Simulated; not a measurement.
# Charge transition levels of F started in the widest void in rutile SnO2

Supercell of 73 atoms (a = 9.538 Å, b = 9.538 Å, c = 9.636 Å, α = 90.00°, β = 90.00°, γ = 90.00°), the single k point (¼, ¼, ¼) without its symmetry partners, the program with PAW and plane waves, without spin–orbit coupling. Each charge state was relaxed with PBEsol; other functionals are single points on PBEsol atoms; where several starts ran, each row takes the lowest. The valence top and gap of the host come from its small cell on a dense mesh, with the band extrema sought between the mesh points, lined up by the mean potential. Energies hold the monopole and alignment terms (assumed dielectric constant 12) and put the Fermi level at the host's valence top.

PBEsol (host gap 0.92 eV):

| charge | energy less that of q = +1 (eV) | moment (μB) | nearest atoms to the placed atom or the middle of the vacant sites (Å) |
| --- | --- | --- | --- |
| +1 | 0.000 | 0 (no spin) | Sn 2.17, Sn 2.17, Sn 2.30, O 2.52, O 2.63, O 2.74 |
| 0 | 1.133 | 1.0 | O 2.09, O 2.09, Sn 2.36, Sn 2.37, O 2.48, O 2.48 |
| −1 | 1.650 | 0 (no spin) | Sn 2.29, Sn 2.29, O 2.30, O 2.33, O 2.34, O 2.39 |

Where do the PBEsol transition levels lie? A level (q/q′) is [E(q′) − E(q)]/(q − q′).

Among the charges computed, from the valence top: (+1/−1) at 0.82 eV. The state 0 is never the lowest among those computed.

HSE06 (host gap 2.75 eV):

```
charge  energy less that of q = +1 (eV)  moment (μB)  nearest atoms to the placed atom or the middle of the vacant sites (Å)
    +1                            0.000  0 (no spin)                       Sn 2.17, Sn 2.17, Sn 2.30, O 2.52, O 2.63, O 2.74
     0                            2.769          1.0                        O 2.09, O 2.09, Sn 2.36, Sn 2.37, O 2.48, O 2.48
    −1                            4.315  0 (no spin)                        Sn 2.29, Sn 2.29, O 2.30, O 2.33, O 2.34, O 2.39
```

Where do the HSE06 transition levels lie? A level (q/q′) is [E(q′) − E(q)]/(q − q′).

Among the charges computed, from the valence top: (+1/−1) at 2.16 eV. The state 0 is never the lowest among those computed.

By HSE06 the formation energies against the elements at the valence top are -0.91 eV (q = +1), 1.85 eV (q = 0), 3.39 eV (q = −1). Which of these states is stable with the Fermi level 2.06 eV above the valence top?

E(q) + q·E_F gives 1.15 eV (q = +1), 1.85 eV (q = 0), 1.33 eV (q = −1), so q = +1 (charges beyond the list could lie lower).

A level within a few tenths of an eV of an edge may be shallow, or near the edge only because that functional's gap is too small. A cell of this size at one k point can't place a shallow carrier.

Semilocal functionals tend to spread a hole or an electron that a hybrid traps, and a hybrid on PBEsol atoms lacks the distortion that traps it.

Each state relaxed from few starts and may have missed a lower structure; the structure can change with the charge, also beyond the atoms listed.

Time and hardware: 18 timed runs behind this (inputs of 2 to 73 atoms) needed 1.5 s to 14 min of wall time each (median 26 s), on 2 to 8 threads of Arm Neoverse V2 (where recorded), plus one NVIDIA GB200 or GB300 GPU for 8 of the runs. For example: PBEsol single point (6 runs, 2 to 72 atoms), 1.5 to 33 s each on 2 to 8 threads, plus one NVIDIA GB300 GPU for 2 of the runs; HSE06 single point (9 runs, 2 to 73 atoms), 3.9 s to 14 min each on 2 to 8 threads, plus one NVIDIA GB200 or GB300 GPU for 4 of the runs; PBEsol relaxation (2 runs, 73 atoms), 34 s to 3.8 min each on 7 to 8 threads, plus one NVIDIA GB300 GPU for one of the runs. The times give a sense of scale, and aren't a controlled comparison. Some machines were shared with other jobs. The program was a development build.
